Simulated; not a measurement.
# Local coordination and C_Q of ¹⁷O

All values are calculated (DFT, r2SCAN, plane waves and PAW, scalar-relativistic, 500 eV cutoff), not measured. Q = -25.58 mb (Pyykkö 2018), I = 5/2. The cells come from the COD, with the atoms relaxed (PBE, cell held). Calculated pressures reach 3 GPa in size and forces 0.3 eV/Å in them. Spin–orbit coupling is left out, which moves gradients at and beside heavy atoms (Ba, Hf, Ta) by some per cent and at some sites by far more. At most two sites a crystal are listed; metals, magnetic cells and gradients under 0.03 × 10²¹ V/m² (0.12 where the gap is under 1 eV) that symmetry doesn't force to zero are left out, and those under about 0.1 are uncertain even in sign.

```
crystal  space group                                           first shell of O  C_Q (MHz)     η
 BaTiO3         Amm2  2 Ti at 1.87–2.16 Å, angle 174°; also 4 Ba at 2.79–2.87 Å      -1.44  0.01
 BaTiO3         Amm2       2 Ti at 2.00 Å, angle 171°; also 4 Ba at 2.76–2.93 Å      -1.96  0.01
   SiO2       P3_221                            2 Si at 1.62–1.63 Å, angle 141°          ?     ?
   HfO2       P2_1/c                                        3 Hf at 2.04–2.15 Å      0.811  0.86
 HfSiO4     I4_1/amd                        1 Si at 1.63 Å, 2 Hf at 2.11–2.26 Å          ?     ?
   TaNO       P2_1/c                                        3 Ta at 2.02–2.16 Å       1.91  0.90
   TiO2     P4_2/mnm                                        3 Ti at 1.95–1.98 Å       1.65  0.88
   HfO2       P2_1/c                                        4 Hf at 2.14–2.24 Å      0.692  0.97
```

Task: Estimate the withheld values.

Result: SiO2 (2 Si at 1.62–1.63 Å, angle 141°): C_Q = -5.70 MHz, η = 0.25; HfSiO4 (1 Si at 1.63 Å, 2 Hf at 2.11–2.26 Å): C_Q = -2.94 MHz, η = 0.83.

By the number of first neighbours, |C_Q| spans 1.4 to 5.7 MHz with 2, 0.81 to 2.9 MHz with 3.

Where η is near 1 the sign of C_Q means little.

Time and hardware: 6 timed runs behind this (inputs of 5 to 12 atoms) took 3.9 to 33 s of wall time each (median 21 s), on 1 to 4 threads of various Intel Xeon processors. Launch command of the longest: `dft run input.yaml --threads 4 --pin off --max-ram 8192MiB --backend cpu --events-out ev --progress --plain --runs-dir out`. The hosts were shared, and the program was a development build.
